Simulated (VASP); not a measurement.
# BeTe: G0W0 on PBE, by tags set

BeTe, F-43m (no. 216), 2 atoms in the cell. PBE, GW; PAW potentials Te_GW, Be_GW (PBE set).

| Tags set | Quasiparticle gap on the mesh (eV) | Gap of the starting point on the mesh (eV) | Quasiparticle gap at the zone centre (eV) | Starting gap at the zone centre (eV) | Correction of the gap between the band edges on the mesh (eV) | Time (s) |
|---|---|---|---|---|---|---|
| defaults | 2.65 | 1.84 | 4.59 | 3.56 | 0.81 | 20 |
| NKRED=2 | 2.81 | 1.84 | 4.73 | 3.56 | 0.97 | 9.8 |
| ODDONLYGW=True | 3.04 | 1.84 | 5.04 | 3.56 | 1.20 | 17 |
| EVENONLYGW=True | 3.03 | 1.84 | 5.04 | 3.56 | 1.19 | 17 |

Limits: spin-orbit coupling is left out, which can change the gap by several tenths of an eV or more with Te; the gaps are those between levels on the mesh, so a band edge that lies off it isn't seen.

## Input of the first row

INCAR.step1:
```
PREC = Accurate
ENCUT = 300
ISMEAR = 0
SIGMA = 0.05
LASPH = True
LREAL = False
GGA = PE
ALGO = Normal
EDIFF = 1E-8
NELM = 150
LWAVE = True
LCHARG = False
KPAR = 4
```

INCAR.step2, as INCAR.step1 but for:
```
- ALGO = Normal
- NELM = 150
+ ALGO = Exact
+ NELM = 1
+ ISTART = 1
+ NBANDS = 196
+ LOPTICS = True
```

INCAR.step3:
```
PREC = Accurate
ENCUT = 300
ISMEAR = 0
SIGMA = 0.05
LASPH = True
LREAL = False
GGA = PE
ALGO = EVGW0
NBANDS = 196
NBANDSGW = 8
ENCUTGW = 160
NOMEGA = 96
PRECFOCK = Fast
ISTART = 1
LWAVE = False
LCHARG = False
NELMGW = 1
OMEGAMAX = 20
KPAR = 4
```

KPOINTS:
```
k-points
0
Gamma
  4 4 4
```

POSCAR:
```
BeTe
1.0
    0.0000000000      2.7700000000      2.7700000000
    2.7700000000      0.0000000000      2.7700000000
    2.7700000000      2.7700000000      0.0000000000
Te Be
1 1
Direct
    0.7500000000      0.7500000000      0.7500000000
    0.0000000000      0.0000000000      0.0000000000
```

Commands (each step's output is kept before the next begins):
```
cat potpaw_PBE.64/Te_GW/POTCAR potpaw_PBE.64/Be_GW/POTCAR > POTCAR
cp INCAR.step1 INCAR
mpirun -np 4 vasp_std > vasp.out
cp INCAR.step2 INCAR
mpirun -np 4 vasp_std > vasp.out
cp INCAR.step3 INCAR
mpirun -np 4 vasp_std > vasp.out
```

Changes of the last row against the first:
```
(step 3)
+ EVENONLYGW = True
```

VASP 6.6.1 took 20 s on 4 cores (Intel Xeon Platinum 8375C @ 2.90GHz (Ice Lake)), a shared host.
